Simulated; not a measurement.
**Structures of Si₂C₃: which is lowest?**

Plane-wave DFT with scalar-relativistic PAW potentials, cutoff 420 eV, Γ-centred meshes chosen by cell and gap, Gaussian smearing with energies taken to zero width. Every cell was relaxed (cell and atoms) in a run of its own, within the symmetry of its start. Functional: PBE.

Relaxed structures (starts from databases or built by putting these elements on another compound's sites):
A. R-3c, 10 atoms in the computed cell, a = 5.173 Å, c = 12.286 Å; sites (symmetry × multiplicity) Si 3. × 12, C .2 × 18; start: built
B. Pn-3m, 10 atoms in the computed cell, a = 4.592 Å; sites (symmetry × multiplicity) Si .-3m × 4, C -42.m × 6; start: built

Rank them by energy. Could pressure change the order?

| structure | group | E − E(lowest) (meV/atom) | V (Å³/atom) | gap on mesh (eV) |
| --- | --- | --- | --- | --- |
| A | R-3c | 0.0 | 9.49 | 0.00 |
| B | Pn-3m | 33 | 9.68 | 0.00 |

A is lowest, 33 meV/atom under B. The lowest is also the densest of these, so pressure wouldn't bring one of the others in at first order. Other structures may lie lower than all of these, and vibrations aren't counted.

Run times: of two timed runs behind this (PBE cell relaxation; inputs of 10 atoms), the shorter took 13 s of wall time and the longer 2.1 min, on one thread of Arm Neoverse V2. The hosts were shared with other jobs. The program was a development build.
